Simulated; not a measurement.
# Dielectric response of SiC (10-10) films

How well do thin wurtzite SiC (10-10) films screen a perpendicular field?

Program: an electronic-structure code. Level of theory: plane-wave DFT, PBE, built-in PAW, in the first sound run; inputs show where later runs differ. Results are calculated unless marked as measured.

**1. The starting structure**

The cell holds 12 atoms: 6 Si and 6 C. Cell: a = 3.080 Å, b = 5.050 Å, c = 24.224 Å, α = 90.0°, β = 90.0°, γ = 90.0°. It derives from SiC (wurtzite SiC). Vacuum lies along c.

**2. Relaxing the film, 12 atoms, units 3**

The structure is relaxed first, because levels and dipoles at a surface follow the positions of the outer atoms.

Input file input.yaml:

```yaml
crystal:
  lattice:
    - [3.08, 0.0, 0.0]
    - [0.0, 5.05, 0.0]
    - [0.0, 0.0, 24.2238359019]
  atoms:
    - { symbol: Si, position: [0.0, 0.0, 0.3715348814] }
    - { symbol: C, position: [0.0, 0.375, 0.3715348814] }
    - { symbol: Si, position: [0.5, 0.5, 0.408239201] }
    - { symbol: C, position: [0.5, 0.875, 0.408239201] }
    - { symbol: Si, position: [0.5, 0.0, 0.4816478402] }
    - { symbol: C, position: [0.5, 0.375, 0.4816478402] }
    - { symbol: Si, position: [0.0, 0.5, 0.5183521598] }
    - { symbol: C, position: [0.0, 0.875, 0.5183521598] }
    - { symbol: Si, position: [0.0, 0.0, 0.591760799] }
    - { symbol: C, position: [0.0, 0.375, 0.591760799] }
    - { symbol: Si, position: [0.5, 0.5, 0.6284651186] }
    - { symbol: C, position: [0.5, 0.875, 0.6284651186] }
kpoints:
  mp_grid: { grid: [8, 6, 1] }
hamiltonian:
  xc: pbe
scf:
  occupations: { method: fixed }
  convergence: { dr2_threshold: 1.0e-09 }
efield:
  axis: 3
  dipole_correction: true
  ramp_position: 0.97
  ramp_width: 0.06
relax:
  f_tol: 0.003
  max_steps: 100
output:
  write_potential: true
  write_density: true
  volumetric_format: npy
```

Launch:

```sh
> dft run input.yaml --threads 4 --pin off --max-ram 8192MiB --backend cpu --events-out ev --progress --plain --runs-dir out
```

Numbers of over 12 decimals in the logs are rounded to 6 here.

What it wrote:

```text
Engine: dft, aarch64-unknown-linux-gnu
Pseudopotentials: kind: paw
Pseudopotential: Si, paw, valence charge 4, recommended cutoff 420 eV (normal), Si.paw
Pseudopotential: C, paw, valence charge 4, recommended cutoff 420 eV (normal), C.paw
Functional definition: PBE
  parameter kappa = 0.804
  parameter beta = 0.066725
  exchange = pbe_x(kappa = kappa, mu = beta*pi^2/3)
  correlation = pbe_c(beta = beta)
Crystal: 12 atoms, lattice volume = 376.778 Å³
Basis set: ecut = 420 eV, 7343 PW (Γ), exchange–correlation on 48×72×324 points (8 copies of the dense FFT grid, shifted against one another)
Bands: 36, of which v1, the nominal top of the filled ones, is band 24 counted from 1 (23 counted from 0)
Symmetry: 2 space group operations
k-points: 20 of 48 (time reversal used)
Non-local potential: Si, projectors of the file, l = 0: 2, l = 1: 2, l = 2: 2
Non-local potential: C, projectors of the file, l = 0: 2, l = 1: 2, l = 2: 1
PAW form: soft (Blöchl's): semilocal exchange-correlation on the pseudo side does not see the compensation charge
PAW one-centre angular grid: Si, 110 points (default); XC on 64 Gauss nodes
PAW one-centre angular grid: C, 110 points (default); XC on 64 Gauss nodes
Initial density: superposition of atomic densities (neutral atoms: chi_scale 0, normalization atom), corrected by the library's trained network
Initial wavefunctions: pseudopotential atomic-orbital guess
Functional: x = pbe(κ = 0.804, μ = 0.219515), c = pbe(β = 0.066725)
SCF iter   1: F=—  HF=-5317.077611 eV  |F-HF|=—  |Δ(HF+E_count)|=         —  Δρ=4.24e-3  dr2=5.96e-2  ethr=1.77e-3  p=0.000 e·Å  D=1.17e-13 V/Å  ΔV_dip=-0.00 eV  dr2_dipole=5.75e-10  V_vac-E_F(+/−)=5.31/5.31 eV  ⟨swp⟩=5.4  Hψ=3413  notcnv=0  defer=200
efield: sawtooth ramp at fractional position 0.9700 (set: `efield.ramp_position`, or a place that a band, a saddle search or an elastic batch's reference lends), width 0.0600; the density the first Hamiltonian is built on has a dipole p = 0.000 e·Å; the dipole correction subtracts the counter field D = 1.17e-13 V/Å, which shifts the + side's vacuum level by -0.00 eV against the − side's; the planar-averaged density in the ramp window peaks in size at 3.7e-6 e/Å³
preconditioner: auto → Resta (q_TF=auto, 1.935 Å⁻¹)  ε∞=2.6  [insulator: Δε(μ)=0.544 eV  Ē_g=10.638 eV  n_scr=36 (ndim 8)  ℏωp=13.3 eV  f_vac=0.581  ε∞_Penn≈2.6  vacuum switching on, ρ_ref=8.2e-3 e/Å³]
SCF iter   2: F=—  HF=-5317.070526 eV  |F-HF|=—  |Δ(HF+E_count)|=   7.08e-3  Δρ=2.10e-3  dr2=1.81e-2  ethr=1.24e-4  p=-0.000 e·Å  D=-2.68e-6 V/Å  ΔV_dip=0.00 eV  dr2_dipole=1.25e-8  V_vac-E_F(+/−)=5.32/5.32 eV  ⟨swp⟩=2.8  Hψ=1393  notcnv=0  defer=200  κ⁻¹=1.0e0(r=1)
density mixer auto → broyden: gapped, with many states about μ (density of states about μ 0.50 of a free-electron gas's, 36 screened modes)
SCF iter   3: F=—  HF=-5317.069345 eV  |F-HF|=—  |Δ(HF+E_count)|=   1.18e-3  Δρ=1.26e-3  dr2=5.14e-3  ethr=3.78e-5  p=0.000 e·Å  D=1.33e-5 V/Å  ΔV_dip=-0.00 eV  dr2_dipole=3.28e-8  V_vac-E_F(+/−)=5.28/5.28 eV  ⟨swp⟩=2.5  Hψ=914  notcnv=0  defer=200  κ⁻¹=1.1e-1(r=2)
SCF iter   4: F=—  HF=-5317.069288 eV  |F-HF|=—  |Δ(HF+E_count)|=   5.63e-5  Δρ=2.69e-4  dr2=2.17e-4  ethr=1.07e-5  p=-0.000 e·Å  D=-2.16e-5 V/Å  ΔV_dip=0.00 eV  dr2_dipole=8.59e-8  V_vac-E_F(+/−)=5.29/5.29 eV  ⟨swp⟩=3.0  Hψ=1097  notcnv=0  defer=200  κ⁻¹=9.5e-3(r=3)
SCF iter   5: F=—  HF=-5317.069391 eV  |F-HF|=—  |Δ(HF+E_count)|=   1.03e-4  Δρ=7.88e-5  dr2=2.40e-5  ethr=4.51e-7  p=0.000 e·Å  D=4.68e-5 V/Å  ΔV_dip=-0.00 eV  dr2_dipole=3.59e-7  V_vac-E_F(+/−)=5.29/5.29 eV  ⟨swp⟩=2.5  Hψ=1050  notcnv=0  defer=200  κ⁻¹=8.8e-4(r=4)
SCF iter   6: F=—  HF=-5317.069408 eV  |F-HF|=—  |Δ(HF+E_count)|=   1.71e-5  Δρ=3.69e-5  dr2=7.33e-6  ethr=5.01e-8  p=-0.000 e·Å  D=-7.90e-5 V/Å  ΔV_dip=0.00 eV  dr2_dipole=1.08e-6  V_vac-E_F(+/−)=5.29/5.29 eV  ⟨swp⟩=2.4  Hψ=935  notcnv=0  defer=199  κ⁻¹=1.7e-4(r=5)
SCF iter   7: F=—  HF=-5317.069415 eV  |F-HF|=—  |Δ(HF+E_count)|=   6.94e-6  Δρ=1.93e-5  dr2=4.35e-6  ethr=1.53e-8  p=0.000 e·Å  D=9.21e-5 V/Å  ΔV_dip=-0.00 eV  dr2_dipole=1.49e-6  V_vac-E_F(+/−)=5.29/5.29 eV  ⟨swp⟩=2.4  Hψ=948  notcnv=0  defer=184  κ⁻¹=7.9e-5(r=6)
SCF iter   8: F=—  HF=-5317.069537 eV  |F-HF|=—  |Δ(HF+E_count)|=   1.22e-4  Δρ=7.13e-6  dr2=1.86e-7  ethr=9.06e-9  p=-0.000 e·Å  D=-4.89e-6 V/Å  ΔV_dip=0.00 eV  dr2_dipole=3.29e-9  V_vac-E_F(+/−)=5.29/5.29 eV  ⟨swp⟩=2.0  Hψ=814  notcnv=0  defer=176  κ⁻¹=3.0e-6(r=7)
SCF iter   9: F=—  HF=-5317.069537 eV  |F-HF|=—  |Δ(HF+E_count)|=   1.81e-7  Δρ=2.47e-6  dr2=3.06e-8  ethr=3.87e-10  p=-0.000 e·Å  D=-2.68e-7 V/Å  ΔV_dip=0.00 eV  dr2_dipole=1.00e-11  V_vac-E_F(+/−)=5.29/5.29 eV  ⟨swp⟩=2.3  Hψ=1127  notcnv=0  defer=176  κ⁻¹=1.0e-6(r=8)
SCF iter  10: F=—  HF=-5317.069537 eV  |F-HF|=—  |Δ(HF+E_count)|=   2.26e-8  Δρ=9.16e-7  dr2=3.28e-9  ethr=6.38e-11  p=0.000 e·Å  D=2.42e-7 V/Å  ΔV_dip=-0.00 eV  dr2_dipole=9.78e-13  V_vac-E_F(+/−)=5.29/5.29 eV  ⟨swp⟩=2.2  Hψ=993  notcnv=0  defer=176  κ⁻¹=2.3e-7(r=8)
SCF iter  11: F=-5317.069537 eV  HF=-5317.069537 eV  |F-HF|=1.79e-10  |Δ(HF+E_count)|=   2.16e-9  Δρ=4.21e-7  dr2=7.67e-10  ethr=2.08e-12  p=-0.000 e·Å  D=-1.62e-7 V/Å  ΔV_dip=0.00 eV  dr2_dipole=7.18e-14  V_vac-E_F(+/−)=5.29/5.29 eV  ⟨swp⟩=9.2  Hψ=4423  notcnv=0
SCF 1 converged in 11 iterations: F = -5317.069537 eV  dr2 = 7.67e-10
  greatest PAW one-centre occupation: 0.651 electrons in one spin orbital (limit 2), on the C atom at site 3 (counted from 0), in its partial waves of l = 0
relax step   1: F+E_penalty+E_count = -5317.06953707 eV  Δ(F+E_penalty+E_count) = +0.000e0 eV  max|allowed force component| = 2.433e0 eV/Å  Δτ_max = 0.0000 Å  (11 SCF iters, accepted)
Initial density: handed on by an earlier stage of this run
Initial wavefunctions: those handed on with the density
iter 1 solved again at ethr=9.29e-4 eV; its pass at ethr=3.10e-3 eV (dr2=4.46e-1 eV) is discarded
SCF iter   1: F=—  HF=-5318.030757 eV  |F-HF|=—  |Δ(HF+E_count)|=         —  Δρ=8.99e-3  dr2=4.66e-1  ethr=9.29e-4  p=-0.000 e·Å  D=-1.62e-7 V/Å  ΔV_dip=0.00 eV  dr2_dipole=7.22e-12  V_vac-E_F(+/−)=5.56/5.56 eV  ⟨swp⟩=1.6  Hψ=3202  notcnv=0  defer=193
[...]
relax step   4: F+E_penalty+E_count = -5318.33418097 eV  Δ(F+E_penalty+E_count) = -1.365e-1 eV  max|allowed force component| = 1.329e-1 eV/Å  Δτ_max = 0.0360 Å  (10 SCF iters, accepted)
[...]
relax step   5: F+E_penalty+E_count = -5318.33737823 eV  Δ(F+E_penalty+E_count) = -3.197e-3 eV  max|allowed force component| = 5.139e-2 eV/Å  Δτ_max = 0.0107 Å  (9 SCF iters, accepted)
[...]
relax step   6: F+E_penalty+E_count = -5318.33784506 eV  Δ(F+E_penalty+E_count) = -4.668e-4 eV  max|allowed force component| = 6.695e-3 eV/Å  Δτ_max = 0.0051 Å  (7 SCF iters, accepted)
SCF iter   1: F=—  HF=-5318.337766 eV  |F-HF|=—  |Δ(HF+E_count)|=         —  Δρ=1.37e-4  dr2=1.01e-4  ethr=1.94e-6  p=-0.000 e·Å  D=-7.41e-7 V/Å  ΔV_dip=0.00 eV  dr2_dipole=1.02e-10  V_vac-E_F(+/−)=5.42/5.42 eV  ⟨swp⟩=2.9  Hψ=1500  notcnv=0  defer=200
efield: sawtooth ramp at fractional position 0.9700 (set: `efield.ramp_position`, or a place that a band, a saddle search or an elastic batch's reference lends), width 0.0600; the density the first Hamiltonian is built on has a dipole p = -0.000 e·Å; the dipole correction subtracts the counter field D = -7.41e-7 V/Å, which shifts the + side's vacuum level by +0.00 eV against the − side's; the planar-averaged density in the ramp window peaks in size at 5.3e-8 e/Å³
SCF iter   2: F=—  HF=-5318.337739 eV  |F-HF|=—  |Δ(HF+E_count)|=   2.67e-5  Δρ=5.00e-5  dr2=1.39e-5  ethr=2.11e-7  p=0.000 e·Å  D=1.30e-6 V/Å  ΔV_dip=-0.00 eV  dr2_dipole=6.72e-11  V_vac-E_F(+/−)=5.42/5.42 eV  ⟨swp⟩=2.4  Hψ=1207  notcnv=0  defer=162  κ⁻¹=1.0e0(r=1)
density mixer auto → broyden: gapped, where msr1 would fit the directions that read negative (density of states about μ 0.09 of a free-electron gas's, 36 screened modes)
SCF iter   3: F=—  HF=-5318.337735 eV  |F-HF|=—  |Δ(HF+E_count)|=   4.36e-6  Δρ=2.89e-5  dr2=2.34e-6  ethr=2.90e-8  p=-0.000 e·Å  D=-1.53e-7 V/Å  ΔV_dip=0.00 eV  dr2_dipole=2.69e-11  V_vac-E_F(+/−)=5.42/5.42 eV  ⟨swp⟩=2.2  Hψ=1005  notcnv=0  defer=161  κ⁻¹=6.1e-2(r=2)
SCF iter   4: F=—  HF=-5318.337865 eV  |F-HF|=—  |Δ(HF+E_count)|=   1.31e-4  Δρ=8.55e-6  dr2=1.83e-7  ethr=4.87e-9  p=0.000 e·Å  D=9.30e-7 V/Å  ΔV_dip=-0.00 eV  dr2_dipole=2.27e-11  V_vac-E_F(+/−)=5.42/5.42 eV  ⟨swp⟩=2.4  Hψ=1061  notcnv=0  defer=153  κ⁻¹=5.4e-3(r=3)
SCF iter   5: F=—  HF=-5318.337865 eV  |F-HF|=—  |Δ(HF+E_count)|=   1.19e-8  Δρ=3.65e-6  dr2=2.77e-8  ethr=3.82e-10  p=-0.000 e·Å  D=-3.24e-8 V/Å  ΔV_dip=0.00 eV  dr2_dipole=1.74e-11  V_vac-E_F(+/−)=5.42/5.42 eV  ⟨swp⟩=2.5  Hψ=1091  notcnv=0  defer=152  κ⁻¹=5.3e-4(r=4)
SCF iter   6: F=—  HF=-5318.337865 eV  |F-HF|=—  |Δ(HF+E_count)|=   7.43e-9  Δρ=8.26e-7  dr2=1.51e-9  ethr=5.78e-11  p=0.000 e·Å  D=9.65e-7 V/Å  ΔV_dip=-0.00 eV  dr2_dipole=2.44e-11  V_vac-E_F(+/−)=5.42/5.42 eV  ⟨swp⟩=2.8  Hψ=1060  notcnv=0  defer=153  κ⁻¹=4.2e-5(r=5)
SCF iter   7: F=-5318.337865 eV  HF=-5318.337865 eV  |F-HF|=4.37e-11  |Δ(HF+E_count)|=  8.04e-10  Δρ=2.59e-7  dr2=2.06e-10  ethr=2.08e-12  p=-0.000 e·Å  D=-1.65e-7 V/Å  ΔV_dip=0.00 eV  dr2_dipole=1.91e-11  V_vac-E_F(+/−)=5.42/5.42 eV  ⟨swp⟩=8.7  Hψ=4205  notcnv=0
SCF 7 converged in 7 iterations: F = -5318.337865 eV  dr2 = 2.06e-10
relax step   7: F+E_penalty+E_count = -5318.33786545 eV  Δ(F+E_penalty+E_count) = -2.039e-5 eV  max|allowed force component| = 2.606e-3 eV/Å  Δτ_max = 0.0018 Å  (7 SCF iters, accepted)
NSCF: frozen V_eff on 20 k-points
the band table was solved once a step of the walk had ended and its energy, with any forces and stress, was formed, with the checks that follow a solve (5690 applications of the Hamiltonian). They found nothing against the state; the energy, forces and stress were not computed again (output.eigenvalues in the input reference)
WARN: The output density's exchange-correlation potential varies sharply where the density is thin. Do not read a vacuum level from v_tot or v_xc, or from such a field of the output density. On a cell that repeats whose density bears no net charge and no dipole along the vacuum's axis use v_es (v_loc + v_h of the components); under efield.dipole_correction with no amplitude use v_es + v_field, which holds any externa [...]
SCF converged after 7 iterations
Stability not checked: this state was not tested for a lower state beside it, because the mixer in use, unlike msr1, does not test its closes by its own steps (another_mixer; see scf.mixing.algorithm and scf.lower_state_search)
Free energy (F): -5318.337865 eV
Harris-Foulkes:  -5318.337865 eV  (|F-HF|=4.37e-11)
Internal energy: -5318.337865 eV  (E = F + TS)
E sigma→0 (E₀):  -5318.337865 eV
Fermi energy:    -0.415862 eV
Dipole field:    D = 0.000004 V/Å  (p = 0.000009 e·Å, saw-weighted, corrected)
Work function:   Φ+ = 5.4176 eV   Φ− = 5.4177 eV
Levels:          The Fermi level and band energies are counted from a zero that moves with the ramp; work functions are not
--- Per-component energies (eV) ---
  E_band       = -307.258738
  E_kinetic    = 806.590068
  E_local      = -25779.327848  (includes V_loc(G=0)·N_el)
  E_nonlocal   = 313.776025
  E_hartree    = 12528.603702
  E_xc         = -629.298873
  E_vxc        = -650.879893  (∫ρ·V_xc dr)
  E_paw        = -3672.038515  (= ΣΔE_a)
  E_vpaw       = -54.624718  (= ΣTr[D̂ρ^β])
  E_aug_tail   = 0.000080  (compensation charges beyond the density's cutoff)
  E_efield     = 0.000000  (sawtooth field / dipole correction)
  E_vefield    = 0.000000  (∫n·V_field dr)
  E_ewald      = 11113.357496
  E_smearing   = -0.000000  (= −TS)
  E_closure    = 0.000000  (closes the sum)
  Σ components = -5318.337865   (vs F -5318.337865, Δ=0.00e0)
--- Forces (eV/Å), atoms counted from 1 ---
  atom   1  Si     0.00000000     0.00039481     0.00101952
  atom   2  C      0.00000000    -0.00172103    -0.00108515
  atom   3  Si     0.00000000     0.00216349     0.00259674
  atom   4  C      0.00000000    -0.00099158    -0.00151768
  atom   5  Si     0.00000000     0.00050268     0.00043011
  atom   6  C      0.00000000    -0.00034606    -0.00091728
  atom   7  Si     0.00000000     0.00050327    -0.00044400
  atom   8  C      0.00000000    -0.00034688     0.00092793
  atom   9  Si     0.00000000     0.00216105    -0.00260725
  atom  10  C      0.00000000    -0.00099008     0.00152489
  atom  11  Si     0.00000000     0.00039778    -0.00102463
  atom  12  C      0.00000000    -0.00172394     0.00108607
  max |Σ_I F_I| component: 1.07e-5 eV/Å
--- Band table (eV; the first three rows and the last of 20) ---
  k-point 0: bands = [... 20 lower, -1.1976, -1.1425, -0.7962, -0.4380, 1.9867, 2.1766, 2.6754, 3.3428, ... 8 higher]
  k-point 1: bands = [... 20 lower, -1.5550, -1.2378, -0.9297, -0.5743, 1.9684, 2.2229, 2.5826, 3.0843, ... 8 higher]
  k-point 2: bands = [... 20 lower, -1.8164, -1.3278, -1.2622, -0.7578, 1.8249, 2.0459, 2.7875, 2.9575, ... 8 higher]
  k-point 19: bands = [... 20 lower, -2.5851, -2.5851, -0.8692, -0.8692, 1.0001, 1.0001, 3.2381, 3.2381, ... 8 higher]
--- Relaxed structure (7 steps of the walk, 7 accepted, 0 SCFs on fresh bases) ---
  F+E_penalty+E_count = -5318.33786545 eV   max|allowed force component| = 2.606e-3 eV/Å
  atoms:
    - { symbol: Si, position: [0.0, 0.023382, 0.381479] }
    - { symbol: C, position: [0.0, 0.365367, 0.374190] }
    - { symbol: Si, position: [0.5, 0.491309, 0.404541] }
    - { symbol: C, position: [0.5, 0.865071, 0.406240] }
    - { symbol: Si, position: [0.5, 0.00256791, 0.482734] }
    - { symbol: C, position: [0.5, 0.377303, 0.481781] }
    - { symbol: Si, position: [0.0, 0.502568, 0.517266] }
    - { symbol: C, position: [0.0, 0.877303, 0.518219] }
    - { symbol: Si, position: [0.0, -0.00869071, 0.595459] }
    - { symbol: C, position: [0.0, 0.365071, 0.593760] }
    - { symbol: Si, position: [0.5, 0.523381, 0.618521] }
    - { symbol: C, position: [0.5, 0.865367, 0.625810] }
```

The job ended after 51 s (4 threads of Arm Neoverse V1, shared host; peak memory 0.75 GiB).

Step by step:

```csv
step,energy less that of the first step (eV),largest force component (eV/Å)
1,0.0000,2.4334
2,-0.8621,1.6447
3,-1.1281,2.2396
4,-1.2646,0.1329
5,-1.2678,0.0514
6,-1.2683,0.0067
7,-1.2683,0.0026
```

The run keeps the 2 symmetry operations that it works with, so distortions that break them were not tested.

The atoms that moved most (Å):

```csv
atom,dx,dy,dz,length
Si1,0.000,0.118,0.241,0.268
Si11,0.000,0.118,-0.241,0.268
Si9,0.000,-0.044,0.090,0.100
Si3,0.000,-0.044,-0.090,0.100
C12,0.000,-0.049,-0.064,0.081
C2,0.000,-0.049,0.064,0.081
C4,0.000,-0.050,-0.048,0.070
C10,0.000,-0.050,0.048,0.070
```

Numbers from this step:

- gap on the k-mesh: 1.416 eV
- dipole along the normal: 8.58e-6 e·Å
- ionisation energy, upper face: 5.418 eV
- electron affinity, upper face: 4.002 eV

Running mean over 2.667 Å of the planar mean; the ramp of the sawtooth is left out. Electron's electrostatic potential energy less the highest filled level against z:

```csv
z (Å),electron's electrostatic potential energy less the highest filled level (eV)
3.0,5.42
3.5,5.42
4.0,5.42
4.5,5.42
5.0,5.42
5.5,5.41
6.0,5.38
6.5,5.29
7.0,4.90
7.5,3.41
8.0,0.132
8.5,-3.78
9.0,-6.57
9.5,-7.61
10.0,-8.23
10.5,-8.51
11.0,-8.03
11.5,-7.76
12.0,-7.83
12.5,-7.79
13.0,-7.83
13.5,-8.34
14.0,-8.45
14.5,-7.88
15.0,-7.18
15.5,-5.26
16.0,-1.64
16.5,2.12
17.0,4.46
17.5,5.18
18.0,5.36
18.5,5.40
19.0,5.41
19.5,5.42
20.0,5.42
20.5,5.42
21.0,5.42
```

The relaxation took 7 steps and lowered the energy by 1.3 eV; the largest force on the free atoms ends at 0.0026 eV/Å.

The gap is 1.42 eV, with the valence edge 5.42 eV and the conduction edge 4.00 eV under the upper vacuum level.

**3. Single point on the relaxed film, 12 atoms, units 3**

The film was relaxed beforehand; a single point on the relaxed positions gives its levels and potential.

Input file input.yaml:

```yaml
crystal:
  lattice:
    - [3.08, 0.0, 0.0]
    - [0.0, 5.05, 0.0]
    - [0.0, 0.0, 24.2238359019]
  atoms:
    - { symbol: Si, position: [0.0, 0.0233815648, 0.3814792391] }
    - { symbol: C, position: [0.0, 0.3653669837, 0.3741895401] }
    - { symbol: Si, position: [0.5, 0.4913093026, 0.4045410392] }
    - { symbol: C, position: [0.5, 0.8650714966, 0.4062395562] }
    - { symbol: Si, position: [0.5, 0.0025679092, 0.4827342851] }
    - { symbol: C, position: [0.5, 0.3773029077, 0.4817808676] }
    - { symbol: Si, position: [0.0, 0.5025678776, 0.5172657361] }
    - { symbol: C, position: [0.0, 0.8773028867, 0.5182191092] }
    - { symbol: Si, position: [0.0, -0.0086907092, 0.5954589769] }
    - { symbol: C, position: [0.0, 0.3650714503, 0.593760413] }
    - { symbol: Si, position: [0.5, 0.5233814252, 0.6185207885] }
    - { symbol: C, position: [0.5, 0.8653669049, 0.625810449] }
kpoints:
  mp_grid: { grid: [8, 6, 1] }
hamiltonian:
  xc: pbe
scf:
  occupations: { method: fixed }
  convergence: { dr2_threshold: 1.0e-09 }
efield:
  axis: 3
  dipole_correction: true
  ramp_position: 0.97
  ramp_width: 0.06
output:
  eigenvalues: true
  write_potential: true
  write_density: true
  volumetric_format: npy
```

What it wrote:

```text
[...]
Crystal: 12 atoms, lattice volume = 376.778 Å³
Basis set: ecut = 420 eV, 7343 PW (Γ)
Bands: 36, of which v1, the nominal top of the filled ones, is band 24 counted from 1 (23 counted from 0)
Symmetry: 2 space group operations
k-points: 20 of 48 (time reversal used)
[...]
SCF iter   1: F=—  HF=-5318.340954 eV  |F-HF|=—  |Δ(HF+E_count)|=         —  Δρ=2.95e-3  dr2=3.47e-2  ethr=1.77e-3  p=0.000 e·Å  D=1.72e-7 V/Å  ΔV_dip=-0.00 eV  dr2_dipole=1.92e-8  V_vac-E_F(+/−)=5.27/5.27 eV  ⟨swp⟩=5.0  Hψ=3475  notcnv=0  defer=199
[...]
SCF iter   2: F=—  HF=-5318.336651 eV  |F-HF|=—  |Δ(HF+E_count)|=   4.30e-3  Δρ=1.36e-3  dr2=7.25e-3  ethr=7.22e-5  p=0.000 e·Å  D=2.89e-5 V/Å  ΔV_dip=-0.00 eV  dr2_dipole=4.11e-8  V_vac-E_F(+/−)=5.38/5.38 eV  ⟨swp⟩=2.7  Hψ=1330  notcnv=0  defer=200
density mixer auto → msr1: gapped (density of states about μ 0.09 of a free-electron gas's, 36 screened modes)
SCF iter   3: F=—  HF=-5318.337203 eV  |F-HF|=—  |Δ(HF+E_count)|=   5.53e-4  Δρ=6.32e-4  dr2=1.48e-3  ethr=1.51e-5  p=-0.000 e·Å  D=-1.73e-5 V/Å  ΔV_dip=0.00 eV  dr2_dipole=1.77e-8  V_vac-E_F(+/−)=5.38/5.38 eV  ⟨swp⟩=2.6  Hψ=1033  notcnv=0  defer=200
[...]
SCF iter  11: F=-5318.337692 eV  HF=-5318.337692 eV  |F-HF|=8.64e-11  |Δ(HF+E_count)|=  6.68e-10  Δρ=1.17e-7  dr2=6.12e-11  ethr=2.08e-12  p=0.000 e·Å  D=1.89e-7 V/Å  ΔV_dip=-0.00 eV  dr2_dipole=3.75e-12  V_vac-E_F(+/−)=5.42/5.42 eV  ⟨swp⟩=19.1  Hψ=4516  notcnv=0
SCF 1 converged in 11 iterations: F = -5318.337692 eV  dr2 = 6.12e-11
[...]
SCF converged after 11 iterations
Free energy (F): -5318.337692 eV
[...]
Internal energy: -5318.337692 eV  (E = F + TS)
E sigma→0 (E₀):  -5318.337692 eV
Fermi energy:    -0.415842 eV
Dipole field:    D = 0.000002 V/Å  (p = 0.000004 e·Å, saw-weighted, corrected)
Work function:   Φ+ = 5.4176 eV   Φ− = 5.4176 eV
[...]
--- Band table (eV; the first three rows and the last of 20) ---
  k-point 0: bands = [... 20 lower, -1.1975, -1.1425, -0.7961, -0.4379, 1.9867, 2.1767, 2.6755, 3.3428, ... 8 higher]
  k-point 1: bands = [... 20 lower, -1.5550, -1.2378, -0.9297, -0.5742, 1.9685, 2.2229, 2.5826, 3.0843, ... 8 higher]
  k-point 2: bands = [... 20 lower, -1.8163, -1.3278, -1.2621, -0.7578, 1.8250, 2.0460, 2.7875, 2.9576, ... 8 higher]
  k-point 19: bands = [... 20 lower, -2.5850, -2.5850, -0.8692, -0.8692, 1.0001, 1.0001, 3.2382, 3.2382, ... 8 higher]
```

Run time: 12 s. Hardware: 4 threads; peak memory 0.8 GiB.

In the SCF lines HF is the Harris–Foulkes energy and dr2 the Hartree energy of the density residual, in eV; the loop may stop once dr2 is under the threshold and the program's other checks hold. Hψ counts applications of the Hamiltonian.

This step gave:

| Property | Result |
| --- | --- |
| dipole along the normal | 4.35e-6 e·Å |

Running mean over 2.667 Å of the planar mean; the ramp of the sawtooth is left out. Table of electron's electrostatic potential energy less the highest filled level by z:

(Unchanged from step 2.)

The gap is 1.42 eV, with the valence edge 5.42 eV and the conduction edge 4.00 eV under the upper vacuum level.

(Part 1 of 5 ends here.)

[Logs are printed without paths, hosts, clocks, repeated set-up lines and the standing remarks that a program may print on its own settings, such as how far it seeks lower states.]

[Hosts, paths, dates, database ids (printed as entryN), source tags and the programs' standing remarks are cut or masked in the printed files.]

[Maps of the electrostatic potential energy from the program leave out the sawtooth potential of an applied field or a dipole correction, so their vacuum need not be flat; planar profiles and work functions include it.]
